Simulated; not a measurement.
Computed with DFT PBE, scalar-relativistic, plane waves, PAW. Settings: cutoff 420 eV, Γ-centred meshes spaced at most about 0.3 Å⁻¹, and about 0.25 Å⁻¹ or finer for metals (2π included), Gaussian smearing. No spin polarisation in the final relaxations.

All energies are static (0 K, no zero-point motion).

Compare these two cells of Cs3In, each relaxed at this level.

A.

```cif
data_structure
_symmetry_space_group_name_H-M 'I4/mmm'
_symmetry_Int_Tables_number 139
_cell_length_a 7.1080
_cell_length_b 7.1080
_cell_length_c 10.2297
_cell_angle_alpha 90.000
_cell_angle_beta 90.000
_cell_angle_gamma 90.000
_cell_volume 516.84
loop_
_atom_site_label
_atom_site_type_symbol
_atom_site_symmetry_multiplicity
_atom_site_Wyckoff_symbol
_atom_site_fract_x
_atom_site_fract_y
_atom_site_fract_z
_atom_site_occupancy
Cs1 Cs 4 d 0.00000 0.50000 0.25000 1
Cs2 Cs 2 b 0.50000 0.50000 0.00000 1
In1 In 2 a 0.00000 0.00000 0.00000 1
```

B.

```cif
data_structure
_symmetry_space_group_name_H-M 'P6_3/mmc'
_symmetry_Int_Tables_number 194
_cell_length_a 7.1306
_cell_length_b 7.1306
_cell_length_c 12.8171
_cell_angle_alpha 90.000
_cell_angle_beta 90.000
_cell_angle_gamma 120.000
_cell_volume 564.38
loop_
_atom_site_label
_atom_site_type_symbol
_atom_site_symmetry_multiplicity
_atom_site_Wyckoff_symbol
_atom_site_fract_x
_atom_site_fract_y
_atom_site_fract_z
_atom_site_occupancy
Cs1 Cs 4 f 0.33333 0.66667 0.92551 1
Cs2 Cs 2 b 0.00000 0.00000 0.25000 1
In1 In 2 c 0.66667 0.33333 0.75000 1
```

Task: Which would you expect to be lower, and how large is the difference?

Result: B is lower, by 49 meV/atom. A has space group I4/mmm (No. 139), 64.6 Å³/atom and no gap on its mesh; B has the Na3As type, space group P6_3/mmc (No. 194), 70.5 Å³/atom and no gap. Counting all near atoms (those within 1.25 times the shortest distance at each site; a plus sign parts nearer from farther groups; a slash parts the counts of unlike sites), A has Cs 8+6, In 8+6 and B has Cs 3+6/11, In 5+6. The lower one is the more open, so pressure narrows the difference. Even the lower one lies +0.06 eV/atom against the reference forms of the elements (uncorrected), so neither is stable at this level. Both come from invented guesses.

A magnetic state wasn't ruled out in cells without spin, among them I4/mmm, P6_3/mmc. Cells relaxed within their symmetry can be saddle points.

Of two of the runs behind this (PBE cell relaxation; inputs of 4 to 8 atoms), the shorter needed 3.1 min of wall time and the longer 3.6 min, on one thread of Arm Neoverse N1. Launch command: `dft run input.yaml --threads 1 --pin off --max-ram 2560MiB --backend cpu --events-out ev --progress --plain --runs-dir out`. The hosts were shared, so the times are rough. The program was a development build.
